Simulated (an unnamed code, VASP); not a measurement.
**P in VASP and in the unnamed code**

The input INCAR:

```
SYSTEM = P
  PREC = Accurate
  ENCUT = 600
  EDIFF = 1E-7
  ISMEAR = 0
  SIGMA = 0.1
  LREAL = .False.
  LASPH = .True.
  NELM = 60
  ALGO = Normal
  ISIF = 3
  LWAVE = .False.
  LCHARG = .False.
  GGA = PE
  IBRION = 2
  NSW = 90
  EDIFFG = -0.04
```

KPOINTS

```
Automatic mesh
0
Gamma
  6 6 8
  0 0 0
```

File POSCAR:

```
P
1.0
    3.0537156100      0.0000000000      0.0000000000
    0.0000000000      3.0537156100      0.0000000000
    0.0000000000      0.0000000000      2.1455464300
P
1
Direct
    0.0000000000      0.0000000000      0.0000000000
```

Input for the unnamed code:

```yaml
crystal:
  lattice:
    - [3.05371561, 0.0, 0.0]
    - [0.0, 3.05371561, 0.0]
    - [0.0, 0.0, 2.14554643]
  atoms:
    - { symbol: P, position: [0.0, 0.0, 0.0] }
basis:
  ecutwfc: 420
kpoints:
  mp_grid: { grid: [6, 6, 8] }
hamiltonian:
  xc: pbe
scf:
  occupations: { method: gaussian, width: 0.1 }
  lower_state_search: "off"
output:
  forces: true
  stress: true
  eigenvalues: true
relax:
  adjacent_minimum: "off"
  f_tol: 0.04
  max_steps: 70
  cell: { stress_tol: 0.4 }
```

Alike in both runs: task relaxation of cell and atoms; functional PBE; k mesh 6 × 6 × 8; occupations gaussian, width 0.1 eV; no spin polarisation.

|  | VASP | unnamed code |
| --- | --- | --- |
| version | VASP 6.6.1 | unnamed code |
| potentials or method | VASP PAW PBE potentials, release 64 (P) | scalar-relativistic, plane waves, PAW |
| plane-wave cutoff (eV) | 600 | 420 |
| valence electrons in the cell | 5 | 5 |

VASP gave:

| Property | Result |
| --- | --- |
| gap on the k mesh at the Fermi level, each at its own relaxed structure (eV) | none |
| relaxed volume (Å³/atom) | 14.59 |
| relaxed cell length with the largest relative difference (Å) | 2.433 |
| energy change over the relaxation (meV/atom) | -765 |

Problem. Estimate the unnamed code's values.

Solution. gap on the k mesh at the Fermi level, each at its own relaxed structure (eV): none; relaxed volume (Å³/atom): 14.60; relaxed cell length with the largest relative difference (Å): 2.435; energy change over the relaxation (meV/atom): -766.

A gap of «none» marks a metal or a gap that the smearing closes.

Caveats: the k mesh is coarse (spacing up to 0.37 Å⁻¹), so the values aren't converged; the volume moved by over 15 % (VASP).

Cost of the runs:

- unnamed code: 6.8 s of wall time on 1 thread of an Arm Neoverse V2, started by `dft run input.yaml --threads 1 --pin off --max-ram 2048MiB --backend cpu --events-out ev --progress --plain --runs-dir out`.

Each time is that of a single run on a host shared with other jobs, which can slow it. The unnamed code's time covers its whole relaxation, of 10 steps. The unnamed code was a development build. These times show the scale of the cost.
